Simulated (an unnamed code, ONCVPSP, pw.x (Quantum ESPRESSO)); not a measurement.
# Equation-of-state test of one ONCV potential (protactinium)

ONCVPSP 4.0.1.1 (patched build) input, shortened (lines: element, Z, core and valence counts, functional; n l f; lmax; l rc ep ncon nbas qcut; lloc lpopt rc5 dvloc0; l nproj debl; icmod fcfact rcfact), PBE, scalar-relativistic:

```
  Pa 91.00   13    5        4      upf
    1    0    2.00
    2    0    2.00
    2    1    6.00
    3    0    2.00
    3    1    6.00
    3    2   10.00
    4    0    2.00
    4    1    6.00
    4    2   10.00
    4    3   14.00
    5    0    2.00
    5    1    6.00
    5    2   10.00
    5    3    2.00
    6    0    2.00
    6    1    6.00
    6    2    1.00
    7    0    2.00
    3
    0    2.75    0.00    4    8    4.90
    1    2.60    0.00    4    9    6.50
    2    3.55    0.00    4    9    3.80
    3    1.90    0.00    3    8    8.80
    4    3    1.20    6.00
    0    2    3.90
    1    2    2.90
    2    2    0.70
    3    2    1.30
    3    2.00    1.75
```

Atomic tests: cutoffs needed: 30 Ha and 33 Ha (the cutoffs (Ha) at which the residual kinetic energy of the hardest occupied pseudo-wave falls to 1 and 0.1 mHa per electron); ghost test: no bound ghost flagged; GHOST(+) flagged for s at 9.4 eV, p at 128.8 eV; configuration tests: 1 of 4 tests not solved or not reliable.

Crystal test: bcc Pa in pw.x 7.5, no spin, 13³ k-points, Fermi–Dirac smearing 0.01 Ry, cutoffs 80/320 Ry. The reference is all-electron LAPW (unnamed code) with the same functional, mesh and smearing; V0 and B0 come from Birch–Murnaghan fits to the pressures at five volumes. Errors are pseudo minus all-electron; Δ is the rms difference of the E(V) curves that follow from these fits, minima aligned, over ±6 % about the mean V0. Mesh and smearing are coarse, so the numbers serve the comparison and aren't converged zero-temperature values; the lattice is a test structure that the element need not adopt.

All-electron: a0 = 3.683 Å (V0 = 24.98 Å³/atom), B0 = 88.9 GPa.

Task: How far does the potential miss the all-electron equation of state?

Result: mean pressure error (GPa): +0.55; a0 (Å): 3.691; a0 error (%): +0.21; B0 error (%): -0.8; Δ (meV/atom): 3.0. The largest radius (3.55 bohr) exceeds half the bond length (3.02 bohr), so the spheres overlap, which is one possible source of error among others. The generator flags a localised state at positive energy (s at 9 eV). Atomic configuration tests: 1 of 4 tests not solved or not reliable.

| V (Å³/atom) | P all-electron (GPa) | P pseudo (GPa) |
| --- | --- | --- |
| 23.947 | 4.08 | 4.70 |
| 24.577 | 1.51 | 2.09 |
| 25.207 | -0.78 | -0.25 |
| 25.837 | -2.81 | -2.29 |
| 26.467 | -4.60 | -4.11 |

Task: At the middle volume, how do free energy and pressure move when the wave cutoff is lowered (ecutrho kept at four times it)?

Result:

```json
{"cutoff (Ry)": "36", "shift of F (meV/atom)": "+1958.2", "shift of P (GPa)": "-21.76"}
{"cutoff (Ry)": "48", "shift of F (meV/atom)": "+385.4", "shift of P (GPa)": "-13.88"}
{"cutoff (Ry)": "64", "shift of F (meV/atom)": "+8.0", "shift of P (GPa)": "-0.69"}
```

The run at the middle volume (84 k-points, 10 iterations) took about 72 s on one core of a shared host (Neoverse-N1, 64 threads, 124 GiB, load 54).
